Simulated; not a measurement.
Computed with an electronic-structure code (plane waves, PAW, 420 eV cutoff): PBE, scalar-relativistic, no spin polarisation, Γ-centred 10×10×10 mesh, 0.05 eV Gaussian smearing; PAW files: the program's generated set soft_2.

A compound XS has these computed properties.

```json
{
 "Space group": "Pm-3m (No. 221)",
 "Conventional cell": "a = 3.535 Å, b = 3.535 Å, c = 3.535 Å, α = 90.00°, β = 90.00°, γ = 90.00°",
 "Volume": "22.09 Å³/atom",
 "Band gap": "zero (metallic)",
 "Density of states at the Fermi level": "0.49 states/(eV·atom)",
 "Bader charges": "X 1.27; S -1.27 e",
 "f electrons (orthogonalised atomic orbitals)": "X 0.57",
 "Formation energy from the elements (0 K, uncorrected)": "-1.47 eV/atom"
}
```

Sites: X on 1a, S on 1b.

Q: Which element is X?
A. Ra
B. Th
C. Ac
D. Pa

A: B. X is Th, so the compound is ThS.

This is a trial structure; measured cells of the compound in the Crystallography Open Database are in space group Fm-3m (rock salt).

For elements this heavy, spin–orbit coupling would shift levels and gaps; it isn't included here.

Timing: the PBE single point behind this (2 atoms in its input) took 26 s on 2 threads (processor not recorded). The command was `dft run input.yaml --threads 2 --pin off --max-ram 2662MiB --backend cpu --events-out ev --progress --plain --runs-dir out`. The program was a development build.
